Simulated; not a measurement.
This guess for HfSn₂Se₆ is about to be relaxed.

```
CELL_PARAMETERS angstrom
6.62390 0.00000 0.00000
-3.31195 5.73646 0.00000
0.00000 0.00000 6.45618
ATOMIC_POSITIONS crystal
Hf 0.00000 0.00000 0.00000
Sn 0.66667 0.33333 0.00000
Sn 0.33333 0.66667 0.00000
Se 0.33333 0.33333 0.75710
Se 0.00000 0.66667 0.75710
Se 0.66667 0.00000 0.75710
Se 0.00000 0.33333 0.24290
Se 0.66667 0.66667 0.24290
Se 0.33333 0.00000 0.24290
```

Theory: DFT PBE, scalar-relativistic, plane waves, PAW. Cutoff 420 eV, Gaussian smearing, Γ-centred meshes. Cell and atoms relax on a converged mesh. The steps can't lower the symmetry of their start. No spin polarisation.

A guess keeps its type if space group and coordination stay and the shape of the cell changes little (axis ratios within about 15 %, angles within 6°); the volume may change.

**Question.** Will the relaxed cell still be of the starting type?

**Answer.** It keeps its type. The symmetry stays P-31m (No. 162). The volume per atom grows by 12.1 %, from 27.3 to 30.5 Å³. The shortest distance goes from 2.71 Å (Hf–Se and Sn–Se) to 2.72 Å (Hf–Se). The ratio c/a of the conventional cell changes by a factor of 1.09. Counting neighbours within 15 % of an atom's shortest distance, the start has Hf 6, Se 3, Sn 6 and the end Hf 6, Se 3, Sn 6.

The last run used a 6×6×6 mesh for its 9-atom cell and Gaussian smearing of 0.02 eV. No dispersion correction is applied, so the spacing and binding between layers, chains or molecules are poorly described. These runs have no spin–orbit coupling, which can matter for Hf. A structure relaxed within its symmetry needn't be a true minimum. Another cell of HfSn2Se6 relaxed alike, in P-3m1, lies 60 meV/atom lower, so this cell isn't the stable form at this level.

Wall times with 9 atoms in the input, where recorded: PBE single point, 13 s; PBE cell relaxation (3 runs), 2.1 to 8 min each. They ran on one thread of Intel Xeon at 2.7 GHz. Launch command: `dft run input.yaml --threads 1 --pin off --max-ram 2560MiB --backend cpu --events-out ev --progress --plain --runs-dir out`. The times give a sense of scale, and aren't a controlled comparison. The hosts were shared, and the program was a development build.
